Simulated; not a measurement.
**Surface calculation: bcc Nb (111), 3 layers**

The slab is cut from the bcc crystal, the stable phase, as relaxed on PAW files (18.16 Å³/atom), with 16 Å of vacuum and a dipole correction:

```
CELL_PARAMETERS angstrom
4.68333 0.00000 0.00000
-2.34166 4.05588 0.00000
0.00000 0.00000 17.91200
ATOMIC_POSITIONS crystal
Nb 0.16667 0.33333 0.44663
Nb 0.50000 0.00000 0.50000
Nb 0.83333 0.66667 0.55337
```

Level of theory: DFT with PBE, scalar-relativistic, in the program; a Γ-centred 9×9×1 k mesh, Fermi–Dirac smearing of 0.08 eV, no spin polarisation. LAPW: all electrons, basis error target 1 meV/atom; PAW: frozen-core files, cutoff 420 eV.

The bulk energy comes from a cell in the slab's orientation on a 9×9×13 mesh. The surface energy is (E(slab) − N·E(bulk))/2A at zero smearing, the mean of both faces; thin slabs carry quantum-size effects.

The cell is 1×1, so reconstructions are forbidden, and in slabs of four or five layers the relaxations can be far larger than at a real surface.

Problem. As cut, the LAPW slab lies 7.157 eV above 3 atoms of bulk. What surface energy is that?

Solution. Over two faces of 19.00 Å² it is 188.4 meV/Å², and times 16.02 J/m² per eV/Å² that gives γ = 3.018 J/m².

Problem. What do relaxation and the other method give, and what work function comes out?

Solution. 

| method | γ as cut (J/m²) | γ relaxed (J/m²) | Φ as cut (eV) | Φ relaxed (eV) |
| --- | --- | --- | --- | --- |
| LAPW | 3.018 | 2.574 | 3.48 | 4.16 |
| PAW | 3.017 | 2.572 | 3.48 | 4.16 |

Problem. How do the spacings between the planes relax?

Solution. From the bottom face up: d12 -47.2 % of 0.956 Å, d23 -47.2 % of 0.956 Å.

Problem. What changes if the vacuum is set to 11 Å?

Solution. LAPW then gives: no gap, work function 4.16 eV; PAW: no gap, work function 4.16 eV. The program warns that the vacuum is too thin.

Problem. What changes if relativity is switched off, at the same positions?

Solution. LAPW then gives: no gap, work function 4.10 eV.

Problem. A 3d core hole is made on one atom of each kind in every 1×1 cell (PAW hole dataset, neutral cell, valence without spin). What does it cost by layer?

Solution. layer 1 201.69 eV, layer 2 201.46 eV. Shifts between layers mean more than the absolute values, and a whole layer of holes screens otherwise than one hole.

Timing: 10 timed runs behind this (inputs of 3 atoms) took 5.4 s to 2.5 min of wall time each (median 65 s), on one thread of Arm Neoverse V1. Launch command: `dft run input.yaml --threads 1 --pin off --max-ram 3584MiB --backend cpu --events-out ev --progress --plain --runs-dir out`. The hosts were shared with other jobs. The program was a development build.
